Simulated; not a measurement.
This guess for HfSi₃O₂ is about to be relaxed.

```cif
data_structure
_symmetry_space_group_name_H-M 'Cm'
_symmetry_Int_Tables_number 8
_cell_length_a 9.5929
_cell_length_b 4.0593
_cell_length_c 6.6395
_cell_angle_alpha 90.000
_cell_angle_beta 133.396
_cell_angle_gamma 90.000
_cell_volume 187.87
loop_
_atom_site_label
_atom_site_type_symbol
_atom_site_symmetry_multiplicity
_atom_site_Wyckoff_symbol
_atom_site_fract_x
_atom_site_fract_y
_atom_site_fract_z
_atom_site_occupancy
Hf1 Hf 2 a 0.16379 0.00000 0.60527 1
Si1 Si 2 a 0.83795 0.00000 0.38930 1
Si2 Si 2 a 0.33448 0.50000 0.78138 1
Si3 Si 2 a 0.66438 0.50000 0.22572 1
O1 O 2 a 0.04398 0.50000 0.79478 1
O2 O 2 a 0.95543 0.50000 0.20354 1
```

The calculation used an electronic-structure code, DFT PBE, scalar-relativistic, plane waves, PAW. Cutoff 420 eV, Gaussian smearing, Γ-centred meshes. Cell and atoms relax first on a coarse mesh, the cell is then made exact in the group found at 0.06 to 0.08 Å, and last on a converged mesh; the steps can't lower the symmetry of their start. No spin polarisation.

A guess keeps its type if space group and coordination stay and the shape of the cell changes little (axis ratios within about 15 %, angles within 6°); the volume may change.

**Question.** Does this structure survive the relaxation?

**Answer.** It doesn't keep its type. The symmetry stays Cm (No. 8). The volume per atom grows by 24.2 %, from 15.7 to 19.4 Å³. The shortest distance goes from 2.35 Å (Hf–Si) to 1.70 Å (Si–O). Counting neighbours within 15 % of an atom's shortest distance, the start has Hf 4, O 12, Si 4 and the end Hf 3, O 2/3, Si 1/3. In detail, at the end Hf is surrounded by 1 O at 1.92 Å, 2 O at 2.07 Å and 3 Si at 2.77–2.79 Å; around Si on its first site lie 3 Si at 2.32–2.39 Å and 1 Hf at 2.77 Å; O on its first site is surrounded by 1 Si at 1.81 Å and 2 Hf at 2.07 Å; 3 more sites not described.

```yaml
crystal:
  lattice:
    - [5.31651, -2.01173, 0.00000]
    - [5.31651, 2.01173, 0.00000]
    - [-4.48269, 0.00000, 5.45320]
  atoms:
    - { symbol: Hf, position: [0.40851, 0.40851, 0.60625] }
    - { symbol: Si, position: [0.36928, 0.36928, 0.17915] }
    - { symbol: Si, position: [0.08969, 0.08969, 0.95528] }
    - { symbol: Si, position: [0.99098, 0.99098, 0.17968] }
    - { symbol: O, position: [0.96032, 0.96032, 0.62472] }
    - { symbol: O, position: [0.18121, 0.18121, 0.45493] }
```

The last run used an 8×8×6 mesh (in the run's order of axes) for its 6-atom cell and Gaussian smearing of 0.10 eV. Spin–orbit coupling, which can matter for Hf, is left out. Symmetry constrained the relaxation, so the result can be a saddle point. Another cell of the same search, in C2/m, lies 151 meV/atom lower, so this cell isn't the stable form at this level.

In counts of neighbours, a slash parts the counts of unlike sites.

Cost: 4 of the runs behind this (inputs of 6 to 12 atoms; 1 unconverged or failed) lasted 58 s to 4 min of wall time each, on one thread of Intel Xeon 6975P-C (Granite Rapids). Launch command: `dft run input.yaml --threads 1 --pin off --max-ram 2560MiB --backend cpu --events-out ev --progress --plain --runs-dir out`. The hosts were shared with other jobs. The program was a development build.
